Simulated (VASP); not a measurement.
Input of a VASP 6.6.1 run:

Contents of POSCAR:

```
PbS2
1.0
    1.9156248489      1.1059865221      5.4056713763
   -1.9156248489      1.1059865221      5.4056713763
    0.0000000000     -2.2119730443      5.4056713763
Pb S
1 2
Direct
   -0.0012367131     -0.0012367131     -0.0012367131
    0.4378043362      0.4378043362      0.4378043362
    0.2300990436      0.2300990436      0.2300990436
```

The input INCAR.step1:

```
ALGO = Normal
EDIFF = 1E-5
ENCUT = 520
GGA = PE
ISIF = 2
ISMEAR = 0
LASPH = True
LCHARG = False
LREAL = False
LWAVE = True
NBANDS = 20
NELM = 100
PREC = Accurate
SIGMA = 0.5
```

The input INCAR.step2:

```
ALGO = Normal
EDIFF = 1E-6
ENCUT = 520
GGA = PE
HFSCREEN = 0.2079
ISIF = 2
ISMEAR = 0
ISTART = 1
LASPH = True
LCHARG = False
LHFCALC = True
LREAL = False
LWAVE = False
NBANDS = 20
NELM = 100
PREC = Accurate
PRECFOCK = Normal
SIGMA = 0.5
```

File KPOINTS:

```
k-points
0
Gamma
  4 4 4
```

Potentials or basis: VASP PAW PBE potentials, release 64 (Pb_d, S).

Run with:

```bash
$ cat potpaw_PBE.64/Pb_d/POTCAR potpaw_PBE.64/S/POTCAR > POTCAR
$ cp INCAR.step1 INCAR
$ mpirun -np 1 vasp_std > vasp.out
$ cp INCAR.step2 INCAR
$ mpirun -np 1 vasp_std > vasp.out
```

Q: Predict the largest force.

A: 0.222 eV/Å.

Q: Estimate the pressure.

A: -0.3 GPa.

Q: Estimate the band gap on the k mesh.

A: None (metal or under the smearing width).

Forces on the atoms (eV/Å):
```
Pb   0.000  0.000  0.045
S    0.000  0.000 -0.222
S    0.000  0.000  0.177
```

Caveat: the k mesh is coarse (spacing up to 0.48 Å⁻¹), so the values aren't converged, least of all with exact exchange; the PAW data sets were made with another functional, which shifts forces and pressure a little. Spin-orbit coupling is left out, which matters for the levels of Pb.

Timing: the HSE06 single point behind this (3 atoms in its input) took 52 min of wall time on one MPI rank of AMD EPYC 9R45 (Zen 5). The host was shared, so the time is rough.
